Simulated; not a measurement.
# Is this TaTi3Ge8 structure a true minimum?

It was reached by relaxing an invented guess, and it needn't be the stable form of this composition.

These are results of an electronic-structure code, DFT PBE, scalar-relativistic, plane waves, PAW, not measurements. Settings: cutoff 420 eV, Γ-centred mesh 8×8×6 on the computed 12-atom cell, Gaussian smearing of 0.10 eV; no spin polarisation.

The cell below (12 atoms, space group C222 (No. 21)) is relaxed within its symmetry.

```
Ti Ta Ge
1.0
     2.53978   -4.41700    0.00000
     2.53978    4.41700    0.00000
     0.00000    0.00000    8.67640
Ti Ta Ge
3 1 8
Cartesian
  2.5398 0.0000 4.3382
  1.2699 2.2085 2.1642
  1.2699 -2.2085 6.5122
  0.0000 0.0000 0.0000
  2.5398 0.0000 7.2030
  0.0000 0.0000 2.8968
  1.2699 2.2085 7.9186
  1.2699 -2.2085 3.6336
  1.2699 2.2085 5.0428
  1.2699 -2.2085 0.7578
  2.5398 0.0000 1.4734
  0.0000 0.0000 5.7796
```

For the test it was strained at random (σ = 1.5 % a component), the atoms were moved at random (σ = 0.15 Å), and all was relaxed again on a coarse 6×6×4 mesh (in the run’s order of axes) with 0.20 eV smearing, with no symmetry imposed.

Spin–orbit coupling, which can matter for Ta, is left out.

Q: Is the structure stable against such a distortion?

A: It returns, within 1 meV/atom of the unmoved cell on that mesh and with the same symmetry when read at 0.1 Å. So it is stable against the distortions that fit this cell and that this random move excites. Modes that don't fit the cell aren't tested.

Wall time of the runs with 12 atoms in the input, where recorded: PBE single point, 29 s; PBE cell relaxation (2 runs), 5.5 to 7.1 min each. They ran on 4 threads of AMD EPYC (Zen 3). Launch command: `dft run input.yaml --threads 4 --pin off --max-ram 8192MiB --backend cpu --events-out ev --progress --plain --runs-dir out`. The times give a sense of scale, and aren't a controlled comparison. The hosts were shared, and the program was a development build.
